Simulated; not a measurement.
**I started on an O site next to a Si vacancy in α-quartz SiO2, 71 atoms, charge 0**

All numbers come from an electronic-structure code (PAW, plane waves, no spin–orbit coupling) at the single k point (¼, ¼, ¼) without its symmetry partners. The atoms were relaxed with PBEsol in a fixed cell; other functionals are single points on those atoms unless said otherwise. The valence top and gap of the host come from its small cell on a dense mesh, with the band extrema sought between the mesh points, lined up by the mean potential, PBEsol gap 5.72 eV, HSE06 gap 7.67 eV.

Relaxed structure:

```cif
data_structure
_symmetry_space_group_name_H-M 'P 1'
_symmetry_Int_Tables_number 1
_cell_length_a 9.9016
_cell_length_b 9.9016
_cell_length_c 10.8859
_cell_angle_alpha 90.000
_cell_angle_beta 90.000
_cell_angle_gamma 120.000
_cell_volume 924.29
loop_
_atom_site_label
_atom_site_type_symbol
_atom_site_fract_x
_atom_site_fract_y
_atom_site_fract_z
_atom_site_occupancy
Si1 Si 0.23715 0.01103 0.17673 1
Si2 Si 0.24264 0.99677 0.67163 1
Si3 Si 0.23577 0.49724 0.16776 1
Si4 Si 0.23664 0.49885 0.66643 1
Si5 Si 0.73274 0.99611 0.16301 1
Si6 Si 0.73437 0.00147 0.66628 1
Si7 Si 0.74488 0.49105 0.15625 1
Si8 Si 0.74388 0.50931 0.67202 1
Si9 Si 0.97806 0.23230 0.33243 1
Si10 Si 0.00456 0.22884 0.82777 1
Si11 Si 0.99671 0.73674 0.33038 1
Si12 Si 0.00587 0.73894 0.84113 1
Si13 Si 0.50849 0.24217 0.83472 1
Si14 Si 0.49966 0.73263 0.33242 1
Si15 Si 0.49875 0.73972 0.83658 1
Si16 Si 0.26776 0.26577 0.99625 1
Si17 Si 0.24464 0.25400 0.50642 1
Si18 Si 0.27486 0.77615 0.01365 1
Si19 Si 0.26177 0.76093 0.49757 1
Si20 Si 0.77796 0.26937 0.99807 1
Si21 Si 0.73897 0.26545 0.50441 1
Si22 Si 0.75908 0.75643 0.99805 1
Si23 Si 0.76498 0.76717 0.50027 1
O1 O 0.20477 0.13328 0.10174 1
O2 O 0.20619 0.12445 0.60989 1
O3 O 0.21423 0.63803 0.11573 1
O4 O 0.19970 0.62112 0.59789 1
O5 O 0.71441 0.13526 0.10337 1
O6 O 0.71257 0.14165 0.61288 1
O7 O 0.70412 0.61949 0.09955 1
O8 O 0.71480 0.64318 0.61275 1
O9 O 0.33926 0.09336 0.30024 1
O10 O 0.37733 0.07837 0.77501 1
O11 O 0.37106 0.56573 0.27365 1
O12 O 0.35939 0.58032 0.77747 1
O13 O 0.86738 0.06581 0.26774 1
O14 O 0.87061 0.06611 0.76973 1
O15 O 0.86172 0.57388 0.27301 1
O16 O 0.87517 0.57637 0.77932 1
O17 O 0.43285 0.29931 0.94013 1
O18 O 0.42323 0.78853 0.43763 1
O19 O 0.43298 0.80149 0.94714 1
O20 O 0.87511 0.28543 0.41139 1
O21 O 0.93460 0.28631 0.93650 1
O22 O 0.92599 0.79701 0.43858 1
O23 O 0.92555 0.79752 0.94034 1
O24 O 0.09431 0.20613 0.42157 1
O25 O 0.14265 0.20555 0.88426 1
O26 O 0.13151 0.71032 0.39091 1
O27 O 0.14141 0.72066 0.90815 1
O28 O 0.56931 0.19818 0.43763 1
O29 O 0.64418 0.21709 0.89334 1
O30 O 0.62951 0.69977 0.39505 1
O31 O 0.62796 0.70083 0.89054 1
O32 O 0.07562 0.36463 0.23000 1
O33 O 0.07371 0.35858 0.71887 1
O34 O 0.07003 0.86720 0.22279 1
O35 O 0.08097 0.86696 0.73241 1
O36 O 0.59211 0.32970 0.19398 1
O37 O 0.57931 0.37410 0.72749 1
O38 O 0.57121 0.86486 0.22628 1
O39 O 0.57273 0.87059 0.72887 1
O40 O 0.28935 0.42541 0.05659 1
O41 O 0.30759 0.42562 0.56714 1
O42 O 0.31173 0.93711 0.08190 1
O43 O 0.29695 0.91940 0.56649 1
O44 O 0.83128 0.44198 0.05196 1
O45 O 0.80070 0.43725 0.56329 1
O46 O 0.78412 0.91641 0.05775 1
O47 O 0.78498 0.92847 0.55376 1
I1 I 0.47234 0.31837 0.36032 1
```

Chemical potentials μ are those of reference phases of the elements at zero temperature by the same functional (the usual solids, diamond for C, grey Sn, and the molecules H2, N2, O2, F2, Cl2, Br2 and S8).

| functional | E(defect) − E(host) − Σ nμ + q·E_VBM (eV) | monopole (eV) | alignment (eV) | formation energy at E_F = VBM (eV) | moment (μB) | wall time, shared host |
| --- | --- | --- | --- | --- | --- | --- |
| PBEsol | 13.60 | 0.00 | 0.00 | 13.60 | 1.0 | 10 min on 7 threads of Neoverse-V2 (relaxation) |
| HSE06 | 14.73 | 0.00 | 0.00 | 14.73 | 1.0 | 8.7 min on 7 threads of Neoverse-V2 |

HSE06 one-electron levels near the gap (the ten most localised at most), from the host's valence top:

```csv
level (eV),spin,filling,atoms sharing it,element of the atom with most weight
0.04,up,1.00,9.9,O
0.11,down,1.00,7.1,O
0.36,up,1.00,3.5,O
0.50,down,1.00,2.7,O
1.78,up,1.00,5.5,O
2.00,down,1.00,5.3,O
2.45,up,1.00,3.8,I
4.55,down,0.00,3.4,I
5.69,up,0.00,4.5,I
6.03,down,0.00,4.9,I
```

PBEsol tends to spread a hole over several anions where a hybrid would trap it on one, and single points on PBEsol atoms lack that distortion.

All elements are taken at their own reference at once; growth conditions shift these energies, within the limits that competing phases set.

One k point and a cell of this size can leave errors of several tenths of an eV in such numbers.

The relaxed coordinates show more than a simple substitution: iodine has moved off the oxygen site towards the silicon vacancy, within bonding distance of the three oxygens left there, while keeping a silicon neighbour. Its large, polarisable shell and low electronegativity relative to oxygen favour this, so it acts as an oxidised, hypervalent centre rather than as iodide. Counting electrons over these bonds leaves an odd one, in line with the moment of 1.0 μB. The filled spin-up level at 2.45 eV and the empty spin-down level at 4.55 eV, both weighted most on iodine, are probably exchange-split partners of one orbital with I–O antibonding character. The empty levels higher in the gap probably have similar antibonding character.

The formation energy of 14.73 eV in HSE06 largely reflects the loss of strong Si–O bonds, with the removed silicon counted as the element. The deep levels suggest that the centre could trap either carrier, but they are not charge transition levels. Whether iodine binds to the vacancy relative to the separated defects remains open.
